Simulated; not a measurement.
Computed with an electronic-structure code, DFT PBE, scalar-relativistic, plane waves, PAW. Settings: cutoff 420 eV, Γ-centred meshes spaced at most about 0.3 Å⁻¹, and about 0.25 Å⁻¹ or finer for metals (2π included), Gaussian smearing. No spin polarisation.

Temperature and zero-point effects are left out.

Two relaxed structures of ZrWSe3:

A.

```cif
data_structure
_symmetry_space_group_name_H-M 'Cmcm'
_symmetry_Int_Tables_number 63
_cell_length_a 3.4866
_cell_length_b 12.3340
_cell_length_c 9.2850
_cell_angle_alpha 90.000
_cell_angle_beta 90.000
_cell_angle_gamma 90.000
_cell_volume 399.29
loop_
_atom_site_label
_atom_site_type_symbol
_atom_site_symmetry_multiplicity
_atom_site_Wyckoff_symbol
_atom_site_fract_x
_atom_site_fract_y
_atom_site_fract_z
_atom_site_occupancy
Zr1 Zr 4 c 0.50000 0.27779 0.75000 1
W1 W 4 a 0.00000 0.00000 0.50000 1
Se1 Se 4 c 0.00000 0.09397 0.75000 1
Se2 Se 8 f 0.50000 0.14888 0.04331 1
```

B.

```cif
data_structure
_symmetry_space_group_name_H-M 'R3c:H'
_symmetry_Int_Tables_number 161
_cell_length_a 6.3999
_cell_length_b 6.3999
_cell_length_c 18.3682
_cell_angle_alpha 90.000
_cell_angle_beta 90.000
_cell_angle_gamma 120.000
_cell_volume 651.54
loop_
_atom_site_label
_atom_site_type_symbol
_atom_site_symmetry_multiplicity
_atom_site_Wyckoff_symbol
_atom_site_fract_x
_atom_site_fract_y
_atom_site_fract_z
_atom_site_occupancy
Zr1 Zr 6 a 0.00000 0.00000 0.20210 1
W1 W 6 a 0.00000 0.00000 0.04108 1
Se1 Se 18 b 0.98012 0.64636 0.28444 1
```

Question: Which form is favoured at zero pressure, and by what margin per atom?

Answer: B is lower, by 134 meV/atom. A has space group Cmcm (No. 63), 20.0 Å³/atom and no gap on its mesh; B has space group R3c (No. 161), 21.7 Å³/atom and no gap. Counting Se atoms around W and Zr (those within 1.25 times the shortest such distance or 1.15 times the sum of covalent radii, 1.27 where that leaves under three; a plus sign parts nearer from farther groups), A has Zr 6+2, W 6 and B has Zr 6, W 6. The lower one is the more open, so pressure narrows the difference. Both come from invented guesses.

These runs have no spin–orbit coupling, which can matter for W. Cells relaxed within their symmetry can be saddle points.
